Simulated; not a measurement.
# CdO: how the settings move a single-point run

Question: which choices in the input matter for CdO? The cell is built on a prototype (honeycomb monolayer) and needn't be the phase found in nature.

Computed with an electronic-structure code (reference: DFT, HSE06, plane waves, PAW, unless a step's input says otherwise).

1 further run of the same task is left out (it didn't finish).

## Step 1: The system as given

Symmetry: P-6m2, No. 187, hexagonal system. Conventional cell: a = 3.633 Å, b = 3.633 Å, c = 24.600 Å, α = 90.00°, β = 90.00°, γ = 120.00°. Cd (site symmetry -6m2) has 3 O at 2.10 Å as nearest neighbours. O (site symmetry -6m2) is surrounded by 3 Cd at 2.10 Å.

Structure file:

```
CELL_PARAMETERS angstrom
3.63261 0.00000 0.00000
-1.81630 3.14593 0.00000
0.00000 0.00000 24.60000
ATOMIC_POSITIONS crystal
Cd 0.33333 0.66667 0.33333
O 0.66667 0.33333 0.33333
```

## Step 2: Reference

The input, input.yaml:

```yaml
crystal:
  lattice:
    - [3.6326057239, 0.0, 0.0]
    - [-1.8163028619, 3.1459288388, 0.0]
    - [0.0, 0.0, 24.6]
  atoms:
    - { symbol: Cd, position: [0.3333333333, 0.6666666667, 0.333333738] }
    - { symbol: O, position: [0.6666666667, 0.3333333333, 0.3333329287] }
  periodic: [true, true, false]
kpoints:
  mp_grid: { grid: [6, 6, 1] }
hamiltonian:
  xc: hse06
scf:
  occupations: { method: fixed }
  n_extra_bands: 4
output:
  forces: true
  stress: true
  eigenvalues: true
  write_density: true
  write_potential: true
  elf: true
  volumetric_format: npy
```

The run is started by

```console
$ dft run input.yaml --threads 4 --pin off --max-ram 4608MiB --backend cpu --events-out ev --progress --plain --runs-dir out
```

## Step 3: Changing settings: ecutwfc 250

Edit input.yaml of step 2 so:

```diff
@@ -20,5 +20,3 @@
   eigenvalues: true
-  write_density: true
-  write_potential: true
-  elf: true
-  volumetric_format: npy
+basis:
+  ecutwfc: 250
```

Before running it: what results should come out? Wanted: for each run, ending; energy change; gap; force.

**Answer**, as computed:

```
           run     ending  energy change  gap (eV)  force (eV/Å)  cycles  time
     reference  converged              0      2.06          0.00      14  75 s
1: ecutwfc 250  converged  +1.57 eV/atom      2.10          0.00      15  24 s
```

Times don't compare one to one where runs were asked for different outputs or read a saved state (see the inputs); cycles may leave out searches for a lower state.

Residual by cycle in the longest SCF loop of each run; runs are numbered as in the table. The quantity is the density residual dr2, in eV.

```
cycle  reference    run 1
    1      0.074    0.075
    2     0.0292  0.00542
    3    0.00379  0.00166
    4    0.00198   1.0e-4
    5     7.7e-5   8.8e-5
    6     1.0e-5   4.4e-6
```

**Reading.** Changing the cutoff moves the energy by +1.57 eV/atom, and the gap on the mesh goes from 2.06 to 2.10 eV. The log warns that the cutoff is under what these potentials recommend, so the shift is basis error. Run 1 ran under the cutoff that the potentials recommend, as the log warns, so basis error is mixed into its values, and swamps them where the cutoff is far short.

Timing: of two timed runs behind this (inputs of 2 atoms), the shorter took 24 s of wall time and the longer 75 s, on 4 threads of Arm Neoverse N1. Among them: HSE06 single point, 75 s. The hosts were shared, so the times are rough. The program was a development build.
